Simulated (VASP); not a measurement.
In YbS (rock salt type) the Yb atom of the primitive cell, with all its periodic images, is moved by 0.06 Å along [111].

```xyz
2
Lattice="0.0000 2.8400 2.8400 2.8400 0.0000 2.8400 2.8400 2.8400 0.0000" Properties=species:S:1:pos:R:3 pbc="T T T"
Yb    0.0346    0.0346    0.0346
S     2.8400    2.8400    2.8400
```

Method: VASP 6.6.1, HSE06, plane waves, standard recommended PAW potentials, 4f in the valence.

Cutoff 448 eV; orbitals from an earlier step on the same cell; potentials Yb S; PREC = Accurate; HFSCREEN = 0.208; HFRCUT = 0; PRECFOCK = Normal; k-mesh 4×4×4 Γ-centred; Fermi–Dirac smearing of 0.05 eV; no spin polarisation; no spin–orbit coupling.

**Question.** What force results?

**Answer.** The force on it along the displacement is -0.1945 eV/Å, a force constant of 3.24 eV/Å².

```csv
atom,Fx (eV/Å),Fy (eV/Å),Fz (eV/Å)
Yb1,-0.1123,-0.1123,-0.1123
S2,0.1123,0.1123,0.1123
```

The k-mesh is modest, so these values aren't fully converged in k. Potentials made with PBE were used with another functional.

Run time: the VASP run behind this (2 atoms in its input) took 22 min (wall time) on one MPI rank (processor not recorded). Launch command: `vasp_std`. The host was shared with other jobs, which can slow a run.
